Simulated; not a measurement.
input.yaml

```yaml
crystal:
  lattice:
    - [0.0, 2.7115220129, 2.7115220129]
    - [2.7115220129, 0.0, 2.7115220129]
    - [2.7115220129, 2.7115220129, 0.0]
  atoms:
    - { symbol: P, position: [0.125, 0.125, 0.125] }
    - { symbol: P, position: [0.875, 0.875, 0.875] }
hamiltonian:
  xc: r2scan0
  pseudopotentials:
    kind: paw
    paw:
      P: "pseudopotentials/P.paw"
basis:
  ecutwfc: 500
  fft_grid_basis: typed
kpoints:
  mp_grid: { grid: [5, 5, 5], shift: [0, 0, 0] }
magnetization:
  spin_polarized: false
scf:
  occupations: { method: fermi_dirac, width: 0.1 }
output:
  write_density: true
  write_potential: true
  elf: true
  volumetric_format: npy
```

and its output:

```
Engine: dft, aarch64-unknown-linux-gnu
Pseudopotentials: kind: paw
Pseudopotential: P, paw, valence charge 5, recommended cutoff 500 eV (meta_gga) 
Functional definition: r2SCAN0
  parameter a = 0.25
  parameter k0 = 0.174
  parameter k1 = 0.065
  parameter a1 = 4.9479
  exchange = (1 - a)*r2scan_x(k0 = k0, k1 = k1, a1 = a1) + a*exact_x
  correlation = r2scan_c
Crystal: 2 atoms, lattice volume = 39.872 Å³
Basis set: ecut = 500 eV, 965 PW (Γ), exchange–correlation on 120×120×120 points (64 copies of the dense FFT grid, shifted against one another)
Bands: 9, of which v1, the nominal top of the filled ones, is band 5 counted from 1 (4 counted from 0)
Symmetry: 48 space group operations
Space group: Fd-3m (ITA 227), of the structure as read, at distance tolerance 3.4e-5 Å
k-points: 10 of 125
Non-local potential: P, projectors of the file, l = 0: 2, l = 1: 2, l = 2: 2
PAW form: soft (Blöchl's): semilocal exchange-correlation on the pseudo side does not see the compensation charge
PAW frozen core: P, regenerated for the run's functional, and the local potential with it (the file was generated under x = pbe(κ = 0.804, μ = 0.2195149727645171), c = pbe(β = 0.06672455060314922))
PAW one-centre angular grid: P, 302 points (default); XC on 160 Gauss nodes
Initial density: superposition of atomic densities (neutral atoms: chi_scale 0, normalization atom), corrected by the library's trained network
Initial wavefunctions: pseudopotential atomic-orbital guess
Functional: x = r2scan, c = r2scan; τ floored in thin density (d = 2e-4 eV/Å³), warm-up for x = 0.75 r2scan + 0.25 exact, c = r2scan; τ floored in thin density (d = 2e-4 eV/Å³)
SCF iter   1: F=—  HF=-1517.096818 eV  |F-HF|=—  |Δ(HF+E_count)|=         —  Δρ=2.92e-3  dr2=3.18e-3  dr2_τ=4.56e-3  ethr=1.77e-3  ⟨swp⟩=8.2  Hψ=448  notcnv=0
SCF iter   2: F=—  HF=-1517.102105 eV  |F-HF|=—  |Δ(HF+E_count)|=   5.29e-3  Δρ=1.27e-3  dr2=4.48e-4  dr2_τ=3.18e-5  ethr=3.18e-5  ⟨swp⟩=3.1  Hψ=231  notcnv=0
iter 3 solved again at ethr=5.42e-8 eV; its pass at ethr=4.48e-6 eV (dr2=5.42e-6 eV) is discarded
SCF iter   3: F=—  HF=-1517.102145 eV  |F-HF|=—  |Δ(HF+E_count)|=   3.98e-5  Δρ=1.43e-4  dr2=5.04e-6  dr2_τ=6.12e-7  ethr=5.42e-8  ⟨swp⟩=3.4  Hψ=390  notcnv=0
SCF iter   4: F=—  HF=-1517.102155 eV  |F-HF|=—  |Δ(HF+E_count)|=   1.01e-5  Δρ=2.84e-5  dr2=1.55e-7  dr2_τ=2.82e-8  ethr=5.04e-8  ⟨swp⟩=3.0  Hψ=209  notcnv=0
SCF iter   5: F=—  HF=-1517.102155 eV  |F-HF|=—  |Δ(HF+E_count)|=   4.12e-7  Δρ=3.57e-6  dr2=3.24e-9  dr2_τ=2.74e-10  ethr=1.55e-9  ⟨swp⟩=3.1  Hψ=219  notcnv=0
SCF iter   6: F=-1517.102155 eV  HF=-1517.102155 eV  |F-HF|=2.21e-11  |Δ(HF+E_count)|=  3.85e-10  Δρ=2.97e-7  dr2=3.42e-11  dr2_τ=8.21e-13  ethr=3.24e-11  ⟨swp⟩=3.0  Hψ=188  notcnv=0
SCF 1 converged in 6 iterations: F = -1517.102155 eV  dr2 = 3.42e-11
Initial density: handed on by an earlier stage of this run
Initial wavefunctions: those handed on with the density
Functional: x = 0.75 r2scan + 0.25 exact, c = r2scan; τ floored in thin density (d = 2e-4 eV/Å³)
Frozen-core exchange: fock
iter 1 solved again at ethr=2.69e-5 eV; its pass at ethr=1.00e-1 eV (dr2=2.69e-3 eV) is discarded
SCF iter   1: F=—  HF=-1516.217505 eV  |F-HF|=—  |Δ(HF+E_count)|=         —  Δρ=2.10e-3  dr2=3.10e-3  dr2_τ=2.22e-4  ethr=2.69e-5  ⟨swp⟩=4.5  Hψ=463  notcnv=0
SCF iter   2: F=—  HF=-1516.216306 eV  |F-HF|=—  |Δ(HF+E_count)|=   1.20e-3  Δρ=7.02e-4  dr2=5.55e-4  dr2_τ=4.16e-6  ethr=2.69e-5  ⟨swp⟩=2.1  Hψ=154  notcnv=0
SCF iter   3: F=—  HF=-1516.216258 eV  |F-HF|=—  |Δ(HF+E_count)|=   4.83e-5  Δρ=1.27e-4  dr2=3.02e-4  dr2_τ=4.18e-7  ethr=2.50e-6  ⟨swp⟩=3.0  Hψ=192  notcnv=0
SCF iter   4: F=—  HF=-1516.218327 eV  |F-HF|=—  |Δ(HF+E_count)|=   2.07e-3  Δρ=1.83e-4  dr2=8.65e-5  dr2_τ=1.04e-6  ethr=2.89e-8  ⟨swp⟩=5.0  Hψ=333  notcnv=0
SCF iter   5: F=—  HF=-1516.218322 eV  |F-HF|=—  |Δ(HF+E_count)|=   5.70e-6  Δρ=1.16e-5  dr2=7.06e-5  dr2_τ=2.32e-8  ethr=2.89e-8  ⟨swp⟩=3.0  Hψ=217  notcnv=0
SCF iter   6: F=—  HF=-1516.218615 eV  |F-HF|=—  |Δ(HF+E_count)|=   2.93e-4  Δρ=7.57e-5  dr2=8.98e-6  dr2_τ=4.54e-8  ethr=2.33e-10  ⟨swp⟩=5.9  Hψ=401  notcnv=0  defer=1
SCF iter   7: F=—  HF=-1516.218614 eV  |F-HF|=—  |Δ(HF+E_count)|=   4.21e-7  Δρ=1.26e-5  dr2=7.35e-6  dr2_τ=3.56e-9  ethr=2.33e-10  ⟨swp⟩=4.1  Hψ=282  notcnv=0  defer=1
Mixer restart at iter 7: flushing history
SCF iter   8: F=-1516.218633 eV  HF=-1516.218633 eV  |F-HF|=1.66e-8  |Δ(HF+E_count)|=   1.87e-5  Δρ=3.07e-5  dr2=6.82e-7  dr2_τ=1.68e-8  ethr=2.33e-10  ⟨swp⟩=5.4  Hψ=331  notcnv=0  defer=1
SCF 2 stopped early in 8 iterations: F = -1516.218633 eV  dr2 = 6.82e-7
hybrid outer 1: dexx = +3.709e-3 eV, tail = 1.54e-6 eV
Frozen-core exchange: fock
SCF iter   1: F=—  HF=-1516.218620 eV  |F-HF|=—  |Δ(HF+E_count)|=         —  Δρ=1.21e-5  dr2=1.40e-6  dr2_τ=5.99e-10  ethr=7.71e-8  ⟨swp⟩=3.4  Hψ=194  notcnv=0
SCF iter   2: F=—  HF=-1516.218641 eV  |F-HF|=—  |Δ(HF+E_count)|=   2.10e-5  Δρ=5.31e-6  dr2=3.93e-7  dr2_τ=1.61e-10  ethr=5.27e-10  ⟨swp⟩=3.4  Hψ=208  notcnv=0  defer=1
iter 3 solved again at ethr=3.68e-12 eV; its pass at ethr=5.69e-11 eV (dr2=3.68e-10 eV) is discarded
SCF iter   3: F=-1516.218642 eV  HF=-1516.218642 eV  |F-HF|=4.14e-11  |Δ(HF+E_count)|=   6.93e-7  Δρ=1.17e-6  dr2=3.46e-9  dr2_τ=2.94e-11  ethr=3.68e-12  ⟨swp⟩=2.2  Hψ=405  notcnv=0  defer=1
SCF 3 converged in 3 iterations: F = -1516.218642 eV  dr2 = 3.46e-9
hybrid outer 2: dexx = +2.359e-7 eV, tail = 7.06e-9 eV, Δε = 7.92e-4 eV (about 8.74e-5 eV left of the loop's levels)
hybrid SCF converged: 2 outer / 11 inner (+6 warm-up), last move |dexx| = 2.36e-7 eV, tail = 7.06e-9 eV
Stability not checked: this state was not tested for a lower state beside it, because the functional holds exact exchange (a hybrid, or Hartree-Fock), whose exchange loop this test does not read (fock_operator; see scf.lower_state_search)
Free energy (F): -1516.218642 eV
Frozen-core exchange: fock
Harris-Foulkes:  -1516.218642 eV  (|F-HF|=4.14e-11)
Internal energy: -1516.186072 eV  (E = F + TS)
E sigma→0 (E₀):  -1516.202357 eV
Entropy (-TS):   -0.032570 eV (-16.285 meV/atom)
Fermi energy:    8.290172 eV
--- Per-component energies (eV) ---
  E_band       = -9.755203
  E_kinetic    = 136.852286
  E_local      = -128.188442  (includes V_loc(G=0)·N_el)
  E_nonlocal   = 66.319480
  E_hartree    = 32.046620
  E_xc         = -89.701865
  E_vxc        = -98.241876  (∫ρ·V_xc dr)
  E_exx        = -19.285204  (= α·E_x^exact, valence–valence)
  E_paw        = -1156.379188  (= ΣΔE_a)
  E_vpaw       = -15.790215  (= ΣTr[D̂ρ^β])
  E_aug_tail   = 0.000001  (compensation charges beyond the density's cutoff)
  E_vtau       = 3.770730  (kinetic-family band-sum trace: ∫τ·v_τ [+ j·A + Jᵃ·Aᵃ] dr)
  E_ewald      = -357.585065
  E_core_change = -0.264695  (= ΣΔE_core)
  E_smearing   = -0.032570  (= −TS)
  E_closure    = -0.000000  (closes the sum)
  Σ components = -1516.218642   (vs F -1516.218642, Δ=0.00e0)
--- Band table (eV; the first three rows and the last of 10) ---
  k-point 0: bands = ["-10.8485", "3.1951", "3.1951", "3.1951", "3.3205", "7.1284", "7.1284", "7.1284", "14.4587"]
  k-point 1: bands = ["-10.3200", "-0.9192", "2.6130", "2.6130", "4.9048", "8.3175", "8.3175", "9.6979", "14.5795"]
  k-point 2: bands = ["-9.0205", "-4.2644", "2.0097", "2.0097", "4.3665", "9.1962", "9.1962", "13.7417", "15.9466"]
  k-point 9: bands = ["-7.7167", "-5.3436", "-0.5452", "0.3774", "8.6982", "8.7676", "10.2233", "12.9487", "14.7163"]
```

Command:

```sh
dft run input.yaml --threads 4 --pin off --max-ram 8192MiB --backend cpu --events-out ev --progress --plain --runs-dir out
```

On 4 threads of Arm Neoverse V1 (shared host) this took about 4.9 s of wall time and 14 s of CPU time, with 0.78 GiB at the peak.
